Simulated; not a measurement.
The calculation used DFT PBE, scalar-relativistic, plane waves, PAW. All cells share a 420 eV cutoff and Γ-centred k meshes spaced at most about 0.3 Å⁻¹ (about 0.25 or finer for metals, 2π included). No spin polarisation.

These are static total energies at zero pressure.

Question: Order these relaxed structures of Cd₂ReGe₂Se by energy, lowest first, with the energy over the lowest of them.
A.

```xyz
6
Lattice="3.9618 0.0000 0.0000 -1.9809 3.4310 0.0000 0.0000 0.0000 9.5332" Properties=species:S:1:pos:R:3 pbc="T T T"
Cd    0.0000    0.0000    3.0136
Cd    0.0000    0.0000    6.5196
Re    0.0000    0.0000    0.0000
Ge    0.0000    2.2873    1.2308
Ge    0.0000    2.2873    8.3024
Se    0.0000    2.2873    4.7666
```

B.

```xyz
6
Lattice="3.9933 0.0000 0.0000 -1.9966 3.4583 0.0000 0.0000 0.0000 9.2671" Properties=species:S:1:pos:R:3 pbc="T T T"
Cd    0.0000    0.0000    6.3096
Cd    0.0000    0.0000    2.9576
Re    0.0000    0.0000    0.0000
Ge    0.0000    2.3055    8.0416
Ge    0.0000    2.3055    1.2256
Se    1.9966    1.1528    4.6336
```

Answer: B (0 meV/atom), A (43 meV/atom). Forms: B P-6m2; A P-6m2. Counting Ge or Se atoms around Cd and Re (for each partner element, those within 1.25 times its shortest distance or 1.15 times the sum of covalent radii, where it is the nearest in units of that sum or under 1.3): B has Cd 6, Re 6; A has Cd 6, Re 6. B and A both hold Ge–Ge pairs. Both come from invented guesses. Even the lowest of the cells shown lies +0.10 eV/atom against the elements.

Spin–orbit coupling, which can matter for Re, is left out. A magnetic state wasn't ruled out in cells without spin, among them P-6m2 at 21.3 Å³/atom, P-6m2 at 21.6 Å³/atom. Cells relaxed within their symmetry can be saddle points. Some structure types and database cells were kept out of the candidates from the start, so a known form may be missing.
